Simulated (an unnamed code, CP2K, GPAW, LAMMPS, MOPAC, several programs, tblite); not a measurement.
**Many methods on one cell: ZnHgTe2 (ordering on zincblende)**

ZnHgTe2 as one 4-atom ordering (P-4m2) on the zincblende lattice, relaxed with r2SCAN in the unnamed code, was computed with several methods. It is tetragonal, P-4m2 (No. 115); a = 4.471 Å, c = 6.373 Å in the conventional setting, 31.85 Å³ an atom. Around Zn lie 4 Te at 2.67 Å; around Te lie 2 Zn at 2.67 Å and 2 Hg at 2.83 Å; around Hg lie 4 Te at 2.83 Å. Note: simulated data, non-magnetic, for a generated structure that need not be the stable one.

```yaml
crystal:
  lattice:
    - [4.47117, 0.00000, 0.00000]
    - [0.00000, 4.47117, 0.00000]
    - [0.00000, 0.00000, 6.37315]
  atoms:
    - { symbol: Zn, position: [0.00000, 0.00000, 0.00000] }
    - { symbol: Te, position: [0.00000, 0.50000, 0.22831] }
    - { symbol: Hg, position: [0.50000, 0.50000, 0.50000] }
    - { symbol: Te, position: [0.50000, 0.00000, 0.77169] }
```

Gaps and times are for a single point on this cell; volume and bulk modulus come from each method's own relaxation or energy curve at fixed shape, which is too stiff where a cell has free coordinates or axes. Times are rough, from shared hosts (Arm Neoverse V2), and each method has its own mesh and cell size. A double dagger marks a value from a curve with shape and coordinates held. PM6 (MOPAC), PM7 (MOPAC), GFN1-xTB (tblite), GFN2-xTB (tblite) treat a cluster of cells at its zone centre, which samples few k points: where these miss a band edge, the gap comes out too large for that reason alone. Gaps from k meshes are read at a limited set of points (mesh, symmetry points, PBE's band edges), so each method's own least gap may be somewhat smaller. Force fields have no electrons; where one was fitted to this phase, its volume and modulus reflect the fit. xTB and the PM methods were fitted mostly to molecules, and can miss a solid's gap by electronvolts. Minimal bases can be far off for gaps. GLLB-SC's gap includes the derivative discontinuity. d marks a direct gap, i an indirect one (no mark: not told apart), a dash a value that wasn't computed or didn't pass its checks.

```csv
method,kind,gap (eV),own volume (Å³/atom),bulk modulus (GPa),atoms computed,processor time
CdTeZnSeHgS0.sw (LAMMPS),force field,–,30.92,48‡,4,
PM7 (MOPAC),semi-empirical,9.09,–,–,32,
PM6 (MOPAC),semi-empirical,6.77,–,–,32,
GFN1-xTB (tblite),tight binding,0.79,33.22‡,42‡,32,
GFN2-xTB (tblite),tight binding,0.89,–,–,32,
light PBE (260 eV and a coarse mesh),light plane-wave,0.01,–,–,4,2.2 s
PBE/SZV (CP2K),small basis,0.57 d,34.66‡,40‡,4,
PBE,semilocal,0.07 d,32.98,38‡,4,15 s
PBE/single zeta (GPAW),small basis,0.10 d,–,–,4,
PBE/DZVP (CP2K),small basis,0.23 d,33.49‡,38‡,4,
r2SCAN,semilocal,0.47 d,31.85,45‡,4,36 s
GLLB-SC (GPAW),model potential,0.40,–,–,4,
```

Against r2SCAN (0.47 eV) and with closed or daggered gaps left aside, the nearest gap at the points sampled is that of GLLB-SC (GPAW) (-0.07 eV) and the farthest that of PM7 (MOPAC) (+8.62 eV). r2SCAN is only a yardstick of convenience: semilocal gaps usually lie below measured ones, which GLLB-SC and hybrids aim to mend.

Volumes against r2SCAN's: CdTeZnSeHgS0.sw (LAMMPS) -2.9 %, PBE +3.6 %.

Spin-orbit coupling is left out; in compounds of Pb, Bi, Tl or Hg it can lower a gap by up to about 1 eV, split its edges or invert the bands.
